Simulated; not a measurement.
Elements on the sites of an ideal hcp lattice, at a guessed lattice constant:

```xyz
12
Lattice="4.5241 2.6120 0.0000 0.0000 5.2240 4.8257 4.5241 -2.6120 4.8257" Properties=species:S:1:pos:R:3 pbc="T T T"
Li    4.5241    6.0946    3.6193
Li    3.0160    3.4827    3.6193
Li    6.0321    3.4826    8.4450
Mg    3.0161    1.7413    1.2064
Mg    7.5401    0.8707    3.6193
Mg    4.5241    0.8706    3.6193
Al    3.0161    1.7413    6.0321
Al    1.5081    4.3533    6.0321
Si    4.5241   -0.8706    6.0321
Si    6.0322    1.7413    6.0321
Si    4.5241    4.3534    6.0321
Ga    6.0321    3.4826    3.6193
```

Cell and atoms were relaxed without symmetry on coarser meshes and computed once more. Computed with DFT PBE, scalar-relativistic, plane waves, PAW.

Settings: cutoff 420 eV, Γ-centred mesh 8×6×5 on the computed 12-atom cell, Gaussian smearing of 0.10 eV; no spin polarisation.

The relaxation ran on 3×2×2 (shifted) and then 5×4×3 k points with a smearing of 0.1 eV, from sites shaken by 0.02 Å.

What does the relaxation give?

A volume of 18.23 Å³/atom and no gap on the mesh. It lies 0.06 eV/atom below the elements' standard states (static lattices, no corrections for gases). The atoms leave their sites by 0.91 Å (root mean square) and 1.45 Å at most, and the cell stretches by up to 13.6 % at fixed volume, so the lattice hasn't survived.

```xyz
12
Lattice="4.8590 2.3011 0.2479 0.1296 4.8525 4.4737 5.3169 -2.6717 4.8302" Properties=species:S:1:pos:R:3 pbc="T T T"
Li    5.2686    5.5196    3.7832
Li    3.1386    3.7639    2.7038
Li    6.5571    3.5472    7.8136
Mg    3.0115    1.1522    1.4613
Mg    8.3843    1.0011    4.2224
Mg    5.2739    1.7364    3.7079
Al    4.1207    1.4323    6.3402
Al    2.1340    3.3676    5.7134
Si    5.1678    2.7384    1.0922
Si    6.2123    0.1040    5.7783
Si    4.8520    3.8473    5.7698
Ga    2.3999    1.3085    4.2344
```

Cost: 2 runs of about 2.5 core-minutes in all (earlier runs that led there not counted), on AMD EPYC 9R45 (Zen 5) (shared hosts).